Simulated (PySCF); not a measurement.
Runs of PySCF 2.14.0 on O2H2. The cell holds a molecule in a box, 4 atoms: a = 10.000 Å, b = 12.000 Å, c = 11.000 Å, α = 90.00°, β = 90.00°, γ = 90.00°. 

```tsv
task	level	frozen core bands	conv_tol	exxdiv	three-body dispersion term	grid for exchange and correlation	gap on the mesh (eV)
MP2 correlation energy	HF	2	1e-08 Ha	ewald	-	-	17.99
atomic charges	LC-wPBE+D3	-	1e-07 Ha	ewald	no	Becke, atom-centred	(a)
atomic charges	B3PW91+D3(BJ)	-	1e-07 Ha	ewald	no	Becke, atom-centred	8.51
atomic charges	PBEsol0	-	1e-07 Ha	ewald	-	Becke, atom-centred	(b)
atomic charges	PW91	-	1e-07 Ha	-	-	Becke, atom-centred	5.59
excitation energies (Tamm-Dancoff)	PBE0	2	1e-08 Ha	ewald	-	Becke, atom-centred	9.14
CCSD(T) correlation energy	HF	2	1e-08 Ha	ewald	-	-	17.99
```

Alike in all rows: potentials or basis def2-svp (all-electron); no spin polarisation; cell as given; k mesh 1 × 1 × 1; smearing fixed.

Problem. Fill in the values left out.

Solution. (a) 14.64; (b) 9.13.

Caveats: this is a molecule in a periodic box at the Γ point, so its band gap is the HOMO-LUMO gap; the basis of atomic orbitals isn't converged, which shifts pressures, moduli and gaps; the basis is small and the box finite, so much correlation energy is missing and levels can be off by tenths of an eV (some runs); the iterative solver can pass over a root and still report convergence (some runs).

Runs at the PBE level aren't shown here.

Run times: 7 timed runs behind this (inputs of 4 atoms) took 2.2 to 22 s of wall time each (median 4.2 s), on 2 threads of Intel Xeon at 2.7 GHz. The hosts were shared with other jobs.
